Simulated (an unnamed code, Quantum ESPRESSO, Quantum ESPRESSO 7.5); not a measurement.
# Thickness dependence of honeycomb SiC

What does each added layer of honeycomb SiC bring in screening, and what does it do to the gap?

Method: plane-wave DFT, PBE, GBRV ultrasoft pseudopotentials (geometry by the unnamed code with PAW datasets; geometry under PBE and PBE-D3(BJ)), in Quantum ESPRESSO 7.5.

## Step 1: The starting structure

The cell holds 2 atoms: 1 C and 1 Si. Its edges and angles: a = 3.100 Å, b = 3.100 Å, c = 17.000 Å, α = 90.0°, β = 90.0°, γ = 120.0°. It derives from SiC. Vacuum lies along c.

This sheet is a model structure: its symmetry is held, and its stability is not tested here.

## Step 2: Geometry from the unnamed code, 1 layer

The geometry comes first, from a plane-wave PAW code, so that the later runs on this slab share one structure.

The input, input.yaml:

```yaml
crystal:
  lattice:
    - [3.1, 0.0, 0.0]
    - [-1.55, 2.6846787517, 0.0]
    - [0.0, 0.0, 17.0]
  atoms:
    - { symbol: C, position: [0.6666666667, 0.3333333333, 0.5] }
    - { symbol: Si, position: [0.3333333333, 0.6666666667, 0.5] }
kpoints:
  mp_grid: { grid: [12, 12, 1] }
hamiltonian:
  xc: pbe
scf:
  occupations: { method: fermi_dirac, width: 0.05 }
  convergence: { dr2_threshold: 1.0e-08 }
efield:
  axis: 3
  dipole_correction: true
  ramp_position: 0.97
  ramp_width: 0.04
relax:
  f_tol: 0.01
  cell: { fix: [c, alpha, beta] }
output:
  write_potential: true
  write_density: true
  volumetric_format: npy
```

Launch:

```
$ dft run input.yaml --threads 2 --pin off --max-ram 4096MiB --backend cpu --events-out ev --progress --plain --runs-dir out
```

Numbers of over 12 decimals in the logs are rounded to 6 here.

The log of the run:

```text
Warning: relax.cell: scf.convergence.dr2_threshold = 1e-8 eV is looser than the 2e-10 eV advised for a relaxation that steers and ends on the stress (1e-10 eV for each atom of the cell: 2). What an SCF threshold leaves in a stress goes as its square root, and in the free energy as the threshold itself, and one threshold admits the most on a small cell: [figures from the program's tests cut] Set scf.convergence.dr2_threshold to 2e-10 eV or tighter. The threshold is an SCF's pass mark: one that does not reach it within its budget of iterations ends unconverged, or closes short of it on a stop that the run arms, and scf.convergence.dr2_threshold's page says what that costs each kind of run
Engine: dft, aarch64-unknown-linux-gnu
Pseudopotentials: kind: paw
Pseudopotential: C, paw, valence charge 4, recommended cutoff 420 eV (normal), C.paw
Pseudopotential: Si, paw, valence charge 4, recommended cutoff 420 eV (normal), Si.paw
Functional definition: PBE
  parameter kappa = 0.804
  parameter beta = 0.066725
  exchange = pbe_x(kappa = kappa, mu = beta*pi^2/3)
  correlation = pbe_c(beta = beta)
Crystal: 2 atoms, lattice volume = 141.483 Å³
Basis set: ecut = 420 eV, 2733 PW (Γ), exchange–correlation on 48×48×240 points (8 copies of the dense FFT grid, shifted against one another)
Bands: 8, of which v1, the nominal top of the filled ones, is band 4 counted from 1 (3 counted from 0)
Symmetry: 6 space group operations
k-points: 19 of 144 (time reversal used)
Non-local potential: C, projectors of the file, l = 0: 2, l = 1: 2, l = 2: 1
Non-local potential: Si, projectors of the file, l = 0: 2, l = 1: 2, l = 2: 2
PAW form: soft (Blöchl's): semilocal exchange-correlation on the pseudo side does not see the compensation charge
PAW one-centre angular grid: C, 110 points (default); XC on 64 Gauss nodes
PAW one-centre angular grid: Si, 110 points (default); XC on 64 Gauss nodes
Initial density: superposition of atomic densities (neutral atoms: chi_scale 0, normalization atom), corrected by the library's trained network
Initial wavefunctions: pseudopotential atomic-orbital guess
Functional: x = pbe(κ = 0.804, μ = 0.219515), c = pbe(β = 0.066725)
SCF iter   1: F=—  HF=-886.151663 eV  |F-HF|=—  |Δ(HF+E_count)|=         —  Δρ=1.28e-3  dr2=2.43e-3  ethr=1.77e-3  p=0.000 e·Å  D=1.71e-4 V/Å  ΔV_dip=-0.00 eV  dr2_dipole=3.06e-8  V_vac-E_F(+/−)=3.93/3.93 eV  ⟨swp⟩=7.4  Hψ=1525  notcnv=0
efield: sawtooth ramp at fractional position 0.9700 (set: `efield.ramp_position`, or a place that a band, a saddle search or an elastic batch's reference lends), width 0.0400; the density the first Hamiltonian is built on has a dipole p = 0.000 e·Å; the dipole correction subtracts the counter field D = 1.71e-4 V/Å, which shifts the + side's vacuum level by -0.00 eV against the − side's; the planar-averaged density in the ramp window peaks in size at 2.0e-5 e/Å³
preconditioner: auto → none  [insulator: Δε(μ)=2.532 eV  Ē_g=11.373 eV  σ=0.050 eV  W_gap=1.00  n_scr=8 (ndim 8)  ℏωp=8.8 eV  f_vac=0.719  D(μ)=0.00/eV (n_scr^D=0)  ε∞_Penn≈1.6]
SCF iter   2: F=—  HF=-886.152498 eV  |F-HF|=—  |Δ(HF+E_count)|=   8.35e-4  Δρ=5.87e-4  dr2=4.74e-4  ethr=3.03e-5  p=0.000 e·Å  D=3.06e-5 V/Å  ΔV_dip=-0.00 eV  dr2_dipole=1.77e-9  V_vac-E_F(+/−)=3.85/3.85 eV  ⟨swp⟩=2.8  Hψ=424  notcnv=0
SCF iter   3: F=—  HF=-886.153029 eV  |F-HF|=—  |Δ(HF+E_count)|=   5.31e-4  Δρ=3.93e-4  dr2=2.61e-4  ethr=5.92e-6  p=0.000 e·Å  D=1.08e-4 V/Å  ΔV_dip=-0.00 eV  dr2_dipole=5.72e-8  V_vac-E_F(+/−)=3.78/3.79 eV  ⟨swp⟩=2.1  Hψ=298  notcnv=0
SCF iter   4: F=—  HF=-886.152990 eV  |F-HF|=—  |Δ(HF+E_count)|=   3.89e-5  Δρ=8.63e-5  dr2=6.84e-6  ethr=3.27e-6  p=-0.000 e·Å  D=-1.95e-5 V/Å  ΔV_dip=0.00 eV  dr2_dipole=3.09e-9  V_vac-E_F(+/−)=3.79/3.79 eV  ⟨swp⟩=2.5  Hψ=227  notcnv=0
SCF iter   5: F=—  HF=-886.153036 eV  |F-HF|=—  |Δ(HF+E_count)|=   4.58e-5  Δρ=2.37e-5  dr2=1.18e-6  ethr=8.55e-8  p=0.000 e·Å  D=9.49e-5 V/Å  ΔV_dip=-0.00 eV  dr2_dipole=5.07e-8  V_vac-E_F(+/−)=3.79/3.79 eV  ⟨swp⟩=2.2  Hψ=270  notcnv=0
SCF iter   6: F=—  HF=-886.153036 eV  |F-HF|=—  |Δ(HF+E_count)|=   5.79e-7  Δρ=9.05e-6  dr2=6.13e-7  ethr=1.47e-8  p=-0.000 e·Å  D=-1.36e-4 V/Å  ΔV_dip=0.00 eV  dr2_dipole=1.08e-7  V_vac-E_F(+/−)=3.79/3.79 eV  ⟨swp⟩=2.6  Hψ=220  notcnv=0
SCF iter   7: F=—  HF=-886.153036 eV  |F-HF|=—  |Δ(HF+E_count)|=   1.79e-7  Δρ=2.77e-6  dr2=1.05e-8  ethr=7.66e-9  p=-0.000 e·Å  D=-1.50e-6 V/Å  ΔV_dip=0.00 eV  dr2_dipole=3.91e-11  V_vac-E_F(+/−)=3.79/3.79 eV  ⟨swp⟩=2.1  Hψ=187  notcnv=0
SCF iter   8: F=-886.153036 eV  HF=-886.153036 eV  |F-HF|=2.35e-10  |Δ(HF+E_count)|=   3.53e-8  Δρ=5.07e-7  dr2=5.53e-10  ethr=1.25e-10  p=0.000 e·Å  D=1.07e-6 V/Å  ΔV_dip=-0.00 eV  dr2_dipole=2.19e-11  V_vac-E_F(+/−)=3.79/3.79 eV  ⟨swp⟩=9.2  Hψ=818  notcnv=0
SCF 1 converged in 8 iterations: F = -886.153036 eV  dr2 = 5.53e-10
  greatest PAW one-centre occupation: 0.651 electrons in one spin orbital (limit 2), on the C atom at site 0 (counted from 0), in its partial waves of l = 0
relax step   1: F+E_penalty+E_count = -886.15303635 eV  Δ(F+E_penalty+E_count) = +0.000e0 eV  max|allowed force component| = 1.575e-5 eV/Å  Δτ_max = 0.0000 Å  P = -0.100 GPa  Ω = 141.483 Å³  fix = [c, alpha, beta]  reactions: c +0.000 GPa  (8 SCF iters, accepted)
Crystal: 2 atoms, lattice volume = 141.332 Å³
Initial density: handed on by an earlier stage of this run
Initial wavefunctions: those handed on with the density
iter 1 solved again at ethr=7.03e-7 eV; its pass at ethr=3.10e-3 eV (dr2=5.62e-5 eV) is discarded
SCF iter   1: F=—  HF=-886.153167 eV  |F-HF|=—  |Δ(HF+E_count)|=         —  Δρ=1.64e-4  dr2=5.70e-5  ethr=7.03e-7  p=0.000 e·Å  D=1.07e-6 V/Å  ΔV_dip=-0.00 eV  dr2_dipole=6.84e-11  V_vac-E_F(+/−)=3.80/3.80 eV  ⟨swp⟩=1.1  Hψ=1269  notcnv=0
efield: sawtooth ramp at fractional position 0.9700 (set: `efield.ramp_position`, or a place that a band, a saddle search or an elastic batch's reference lends), width 0.0400; the density the first Hamiltonian is built on has a dipole p = 0.000 e·Å; the dipole correction subtracts the counter field D = 1.07e-6 V/Å, which shifts the + side's vacuum level by -0.00 eV against the − side's; the planar-averaged density in the ramp window peaks in size at 4.5e-8 e/Å³
preconditioner: auto → none  [insulator: Δε(μ)=2.546 eV  Ē_g=11.367 eV  σ=0.050 eV  W_gap=1.00  n_scr=8 (ndim 8)  ℏωp=8.8 eV  f_vac=0.718  D(μ)=0.00/eV (n_scr^D=0)  ε∞_Penn≈1.6]
[...]
efield: sawtooth ramp at fractional position 0.9700 (set: `efield.ramp_position`, or a place that a band, a saddle search or an elastic batch's reference lends), width 0.0400; the density the first Hamiltonian is built on has a dipole p = -0.000 e·Å; the dipole correction subtracts the counter field D = -4.76e-6 V/Å, which shifts the + side's vacuum level by +0.00 eV against the − side's; the planar-averaged density in the ramp window peaks in size at 4.6e-8 e/Å³
preconditioner: auto → none  [insulator: Δε(μ)=2.549 eV  Ē_g=11.374 eV  σ=0.050 eV  W_gap=1.00  n_scr=8 (ndim 8)  ℏωp=8.8 eV  f_vac=0.718  D(μ)=0.00/eV (n_scr^D=0)  ε∞_Penn≈1.6]
SCF iter   2: F=—  HF=-886.153254 eV  |F-HF|=—  |Δ(HF+E_count)|=   7.85e-6  Δρ=7.61e-5  dr2=8.08e-6  ethr=7.66e-7  p=0.000 e·Å  D=2.03e-5 V/Å  ΔV_dip=-0.00 eV  dr2_dipole=9.30e-10  V_vac-E_F(+/−)=3.78/3.78 eV  ⟨swp⟩=2.0  Hψ=224  notcnv=0
SCF iter   3: F=—  HF=-886.153256 eV  |F-HF|=—  |Δ(HF+E_count)|=   1.61e-6  Δρ=1.78e-5  dr2=2.84e-7  ethr=1.01e-7  p=0.000 e·Å  D=3.08e-6 V/Å  ΔV_dip=-0.00 eV  dr2_dipole=1.01e-10  V_vac-E_F(+/−)=3.79/3.79 eV  ⟨swp⟩=2.2  Hψ=221  notcnv=0
SCF iter   4: F=-886.153256 eV  HF=-886.153256 eV  |F-HF|=3.84e-9  |Δ(HF+E_count)|=   1.04e-7  Δρ=2.98e-6  dr2=9.44e-9  ethr=1.25e-10  p=0.000 e·Å  D=1.99e-5 V/Å  ΔV_dip=-0.00 eV  dr2_dipole=8.96e-10  V_vac-E_F(+/−)=3.79/3.79 eV  ⟨swp⟩=8.0  Hψ=955  notcnv=0
SCF 3 converged in 4 iterations: F = -886.153256 eV  dr2 = 9.44e-9
  greatest PAW one-centre occupation: 0.652 electrons in one spin orbital (limit 2), on the C atom at site 0 (counted from 0), in its partial waves of l = 0
relax step   3: F+E_penalty+E_count = -886.15325551 eV  Δ(F+E_penalty+E_count) = -7.567e-5 eV  max|allowed force component| = 2.059e-4 eV/Å  Δτ_max = 0.0000 Å  P = +0.001 GPa  Ω = 141.175 Å³  energy of the carried Pulay correction = +7.544e-5 eV  fix = [c, alpha, beta]  reactions: c +0.001 GPa  (4 SCF iters, accepted)
Initial wavefunctions: pseudopotential atomic-orbital guess (no wavefunctions were taken with the density)
iter 1 solved again at ethr=2.30e-6 eV; its pass at ethr=3.10e-3 eV (dr2=1.84e-4 eV) is discarded
SCF iter   1: F=—  HF=-886.153148 eV  |F-HF|=—  |Δ(HF+E_count)|=         —  Δρ=5.20e-6  dr2=1.64e-8  ethr=2.30e-6  p=0.000 e·Å  D=1.99e-5 V/Å  ΔV_dip=-0.00 eV  dr2_dipole=8.69e-10  V_vac-E_F(+/−)=3.79/3.79 eV  ⟨swp⟩=3.2  Hψ=1938  notcnv=0
efield: sawtooth ramp at fractional position 0.9700 (set: `efield.ramp_position`, or a place that a band, a saddle search or an elastic batch's reference lends), width 0.0400; the density the first Hamiltonian is built on has a dipole p = 0.000 e·Å; the dipole correction subtracts the counter field D = 1.99e-5 V/Å, which shifts the + side's vacuum level by -0.00 eV against the − side's; the planar-averaged density in the ramp window peaks in size at 4.5e-8 e/Å³
eigensolver tolerance schedule: the retry pair's looser diagonalisation over-reported the residual by 11215.67 of it (diagonalisation noise at an unbounded share of the residual, at the tolerance the schedule requests for it); recorded, not acted on — ethr = c·dr2/N_el stays at c = 1.0e-1
preconditioner: auto → none  [insulator: Δε(μ)=2.544 eV  Ē_g=11.367 eV  σ=0.050 eV  W_gap=1.00  n_scr=8 (ndim 8)  ℏωp=8.8 eV  f_vac=0.718  D(μ)=0.00/eV (n_scr^D=0)  ε∞_Penn≈1.6]
SCF iter   2: F=—  HF=-886.153179 eV  |F-HF|=—  |Δ(HF+E_count)|=   3.02e-5  Δρ=2.91e-6  dr2=1.22e-8  ethr=2.05e-10  p=-0.000 e·Å  D=-3.73e-6 V/Å  ΔV_dip=0.00 eV  dr2_dipole=7.36e-10  V_vac-E_F(+/−)=3.79/3.79 eV  ⟨swp⟩=3.9  Hψ=322  notcnv=0
SCF iter   3: F=-886.153179 eV  HF=-886.153179 eV  |F-HF|=1.20e-9  |Δ(HF+E_count)|=   1.41e-9  Δρ=1.83e-6  dr2=1.71e-9  ethr=1.25e-10  p=0.000 e·Å  D=9.86e-6 V/Å  ΔV_dip=-0.00 eV  dr2_dipole=3.38e-11  V_vac-E_F(+/−)=3.79/3.79 eV  ⟨swp⟩=11.2  Hψ=1141  notcnv=0
SCF 4 converged in 3 iterations: F = -886.153179 eV  dr2 = 1.71e-9
relax step   4: F+E_penalty+E_count = -886.15317872 eV  Δ(F+E_penalty+E_count) = +7.679e-5 eV  max|allowed force component| = 1.493e-4 eV/Å  Δτ_max = 0.0000 Å  P = -0.000 GPa  Ω = 141.175 Å³  fix = [c, alpha, beta]  reactions: c +0.000 GPa  stress off target by 7.84e-4 GPa on what of the cell is left free  SCF on the basis re-selected at this cell (its energy is not comparable with the rows above)  (3 SCF iters)
basis re-selected at this cell: Δ(F+E_penalty+E_count) = +7.679e-5 eV, ΔP = -0.001 GPa vs the last step (what re-selecting the basis moved, of the pressure what is left beyond the Pulay correction that the steps carried, after the strain that the cell walked since its last selection, with what the two solves' SCF thresholds leave and, on support functions, any second-order correction that the steps lacked; it is no m [...]
WARN: The output density's exchange-correlation potential varies sharply where the density is thin. Do not read a vacuum level from v_tot or v_xc, or from such a field of the output density. On a cell that repeats whose density bears no net charge and no dipole along the vacuum's axis use v_es (v_loc + v_h of the components); under efield.dipole_correction with no amplitude use v_es + v_field, which holds any externa [...]
SCF converged after 3 iterations
Free energy (F): -886.153179 eV
Harris-Foulkes:  -886.153179 eV  (|F-HF|=1.20e-9)
Internal energy: -886.153179 eV  (E = F + TS)
E sigma→0 (E₀):  -886.153179 eV
Fermi energy:    -1.643468 eV
Dipole field:    D = 0.000001 V/Å  (p = 0.000000 e·Å, saw-weighted, corrected)
Work function:   Φ+ = 3.7855 eV   Φ− = 3.7855 eV
Levels:          The Fermi level and band energies are counted from a zero that moves with the ramp; work functions are not
--- Per-component energies (eV) ---
  E_band       = -67.965072
  E_kinetic    = 131.423974
  E_local      = -1692.238519  (includes V_loc(G=0)·N_el)
  E_nonlocal   = 52.682123
  E_hartree    = 777.841658
  E_xc         = -103.405758
  E_vxc        = -106.392953  (∫ρ·V_xc dr)
  E_paw        = -612.031904  (= ΣΔE_a)
  E_vpaw       = -9.123000  (= ΣTr[D̂ρ^β])
  E_aug_tail   = 0.000014  (compensation charges beyond the density's cutoff)
  E_efield     = 0.000000  (sawtooth field / dipole correction)
  E_vefield    = -0.000001  (∫n·V_field dr)
  E_ewald      = 559.575232
  E_smearing   = -0.000000  (= −TS)
  E_closure    = -0.000000  (closes the sum)
  Σ components = -886.153179   (vs F -886.153179, Δ=0.00e0)
--- Forces (eV/Å), atoms counted from 1 ---
  atom   1  C      0.00000000    -0.00000000     0.00015953
  atom   2  Si     0.00000000     0.00000000    -0.00013913
  max |Σ_I F_I| component: 2.04e-5 eV/Å
--- Stress (GPa, compression-positive) ---
       -0.000784      -0.000000      -0.000000
        0.000000      -0.000784      -0.000000
       -0.000000      -0.000000       0.000438
  P = ⅓ Tr σ = -0.0004 GPa (-0.004 kbar)
--- Band table (eV; the first three rows and the last of 19) ---
  k-point 0: bands = ["-16.5737", "-6.6487", "-4.2217", "-4.2217", "0.1737", "1.8656", "2.2112", "3.2669"]
  k-point 1: bands = ["-16.4596", "-6.5291", "-4.7233", "-4.3574", "0.3638", "1.9941", "2.3667", "3.4320"]
  k-point 2: bands = ["-16.1210", "-6.1742", "-5.9255", "-4.6935", "0.8031", "2.3504", "2.7500", "3.3662"]
  k-point 18: bands = ["-13.0346", "-10.1559", "-8.5407", "-2.8883", "-0.3298", "4.0256", "4.3338", "5.9156"]
--- Relaxed structure (3 steps of the walk, 3 accepted, 1 SCFs on fresh bases) ---
  F+E_penalty+E_count = -886.15317872 eV   max|allowed force component| = 1.493e-4 eV/Å   (the final SCF, on the basis selected at the relaxed cell)
  cell:  # Å, volume = 141.1747 Å³
    - [3.096626, 0.0, 0]
    - [-1.548313, 2.681757, 0]
    - [0, 0, 17.0]
  atoms:
    - { symbol: C, position: [0.666667, 0.333333, 0.499999] }
    - { symbol: Si, position: [0.333333, 0.666667, 0.500001] }
```

It took 4.5 s on 2 threads of Arm Neoverse V1, shared host; peak memory 0.37 GiB; 8.7 s of CPU time.

Relaxation path:

```tsv
step	energy less that of the first step (eV)	largest force component (eV/Å)	pressure (GPa)	volume (Å³)
1	0.0000	0.0000	-0.10	141.48
2	-0.0001	0.0000	-0.05	141.33
3	-0.0002	0.0002	0.00	141.17
4*	-0.0001	0.0001	0.00	141.17
```

Relaxation steps marked * repeat the geometry before them on a plane-wave basis chosen anew for their cell, so energy and pressure can jump there.

Forces are held to the 6 operations that the run works with; a distortion that breaks them can't arise in this run.

```tsv
cell as run	before	after	change
a (Å)	3.100	3.097	-0.1 %
b (Å)	3.100	3.097	-0.1 %
```

Final coordinates:

```xyz
2
Lattice="3.0966 0.0000 0.0000 -1.5483 2.6818 0.0000 0.0000 0.0000 17.0000" Properties=species:S:1:pos:R:3
C     1.5483    0.8939    8.5000
Si    0.0000    1.7878    8.5000
```

Read from the output:

```
free energy                                                      : -886.1532 eV
Fermi energy                                                     : -1.643 eV
gap by band count                                                : 2.544 eV
symmetry operations                                              : 6
dipole along the normal                                          : 4.29e-7 e·Å
vacuum level at the upper face over a Fermi level inside the gap : 3.785 eV
vacuum level at the lower face over a Fermi level inside the gap : 3.785 eV
```

(Continued in part 2 of 7.)

[Logs are printed without paths, hosts, clocks, repeated set-up lines and the standing remarks that a program may print on its own settings, such as how far it seeks lower states.]

[Hosts, paths, dates, database ids (printed as entryN), source tags and the programs' standing remarks are cut or masked in the printed files.]

[Maps of the electrostatic potential energy from the unnamed code leave out the sawtooth potential of an applied field or a dipole correction, so their vacuum need not be flat; planar profiles and work functions include it.]
